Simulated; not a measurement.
**Bands of HfS₂**

```
CELL_PARAMETERS angstrom
0.00000 3.11705 3.11705
3.11705 0.00000 3.11705
3.11705 3.11705 0.00000
ATOMIC_POSITIONS crystal
Hf 0.00000 0.00000 0.00000
S 0.25000 0.25000 0.25000
S 0.75000 0.75000 0.75000
```

Atom numbers follow the list: Hf1, S2, S3.

The structure comes from a relaxation in the same program, started in the fluorite type, and has space group Fm-3m. Whether it is a known phase or the ground state wasn't checked.

No spin–orbit coupling, which matters for the heavy atoms here.

Computed with DFT, PBE, all-electron LAPW, scalar-relativistic.

Settings: a Γ-centred 12×12×12 k mesh, Fermi–Dirac smearing of 0.05 eV, basis error target 1 meV/atom, no spin polarisation.

Points in fractions of the reciprocal vectors of this cell: Γ (0, 0, 0), X (0.5, 0, 0.5), U (0.625, 0.25, 0.625), K (0.375, 0.375, 0.75), L (0.5, 0.5, 0.5), W (0.5, 0.25, 0.75). The path joins them by straight lines in the order Γ–X–U–K–Γ–L–W–X; legs that retrace an earlier one aren't tabulated. Energies are in eV from the Fermi level.

Question: Is there a gap?

Answer: None at this level of theory (metallic, semimetallic, or a small gap that the functional closes).

Question: List the levels between -14 and 4.5 eV at the symmetry points.

Answer: 
Γ: -13.50, -13.47 (×3), -13.44 (×3), -11.09, -5.40 (×3), -0.98 (×3), 0.26 (×2), 4.07
X: -13.55, -13.47 (×2), -13.45 (×3), -13.43, -13.00, -12.55, -6.92, -4.73 (×2), -2.03 (×2), -0.22, 0.18, 1.59, 2.80, 3.78 (×2)
U: -13.52, -13.48, -13.46, -13.45 (×3), -13.43, -12.88, -12.76, -6.50, -5.02, -4.49, -2.75, -2.01, -0.34, 0.70, 1.60, 2.81, 3.41, 3.91
K: -13.52, -13.48, -13.46, -13.45 (×3), -13.43, -12.88, -12.76, -6.50, -5.02, -4.49, -2.75, -2.01, -0.34, 0.70, 1.60, 2.81, 3.41, 3.91
L: -13.53, -13.47 (×2), -13.45 (×3), -13.44, -13.28, -12.71, -4.54 (×2), -4.08, -3.16, -2.94 (×2), 0.88 (×2), 2.67
W: -13.50 (×2), -13.46, -13.45 (×3), -13.43, -12.81 (×2), -6.34, -5.74, -3.47 (×2), -1.93, -0.10, 1.06, 1.46, 2.90 (×2), 4.18

The run behind this (3 atoms in its input) needed 45 s of wall time on one thread of Intel Xeon Platinum 8488C (Sapphire Rapids), with a peak memory of 0.51 GiB. Launch command: `dft run input.yaml --threads 1 --pin off --max-ram 3072MiB --backend cpu --events-out ev --progress --plain --runs-dir out`. The host was shared, and the program was a development build.
